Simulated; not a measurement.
GaF:

```xyz
2
Lattice="0.0000 2.5770 2.5770 2.5770 0.0000 2.5770 2.5770 2.5770 0.0000" Properties=species:S:1:pos:R:3 pbc="T T T"
Ga    1.2885    1.2885    1.2885
F     0.0000    0.0000    0.0000
```

The cell was built by a generator and needn't be a form met in nature.

- Program: an electronic-structure code
- Task: relaxation of cell and atoms
- Functional: B3LYP
- Potentials or basis: built-in PAW
- Cutoff: 420 eV (not typed: the program's choice for these potentials)
- k mesh: 5 × 5 × 5
- Occupations: fermi-dirac, width 0.05 eV
- Spin: no spin polarisation

At the start: volume 17.11 Å³/atom.

Problem. How do energy, volume and symmetry change on relaxing?

Solution. It ends after 11 steps and the volume is 23.81 Å³/atom (+39.1 %); space group F-43m (No. 216, to 0.05 Å).

The path:
| step | energy change (eV) | largest force (eV/Å) | volume (Å³) |
| --- | --- | --- | --- |
| 1 | 0.0000 | 0.0000 | 34.23 |
| 2 | -0.3513 | 0.0000 | 39.48 |
| 3 | -0.4187 | 0.0000 | 43.14 |
| 4 | -0.4189 | 0.0000 | 43.56 |
| 5 | -0.4956 | 0.0000 | 43.56 |
| 6 | -0.5161 | 0.0000 | 45.63 |
| 7 | -0.5178 | 0.0000 | 47.24 |
| 8 | -0.5172 | 0.0000 | 47.44 |
| 9 | -0.5277 | 0.0000 | 47.44 |
| 10 | -0.5274 | 0.0000 | 47.62 |
| 11 | -0.5276 | 0.0000 | 47.62 |

Final structure:
```
Ga F
1.0
     0.00000    2.87692    2.87692
     2.87692    0.00000    2.87692
     2.87692    2.87692    0.00000
Ga F
1 1
Direct
  0.25000 0.25000 0.25000
  0.00000 0.00000 0.00000
```

Caveat: the k mesh is coarse (spacing up to 0.42 Å⁻¹), so the values aren't converged, least of all with exact exchange; the volume moved by over 15 %; the plane-wave basis is chosen anew once the cell has moved, so the energies of steps on either side of that aren't comparable; the PAW data sets come from PBE, with cores solved anew for the run's functional, which leaves a small shift of forces and pressure.

Time and hardware: a run of the B3LYP cell relaxation behind this (2 atoms in its input) took 90 s (wall time) on 2 threads of Arm Neoverse V2, with a peak memory of 0.88 GiB. The command was `dft run input.yaml --threads 2 --pin off --max-ram 5632MiB --backend cpu --events-out ev --progress --plain --runs-dir out`. The host was shared with other jobs. The program was a development build.
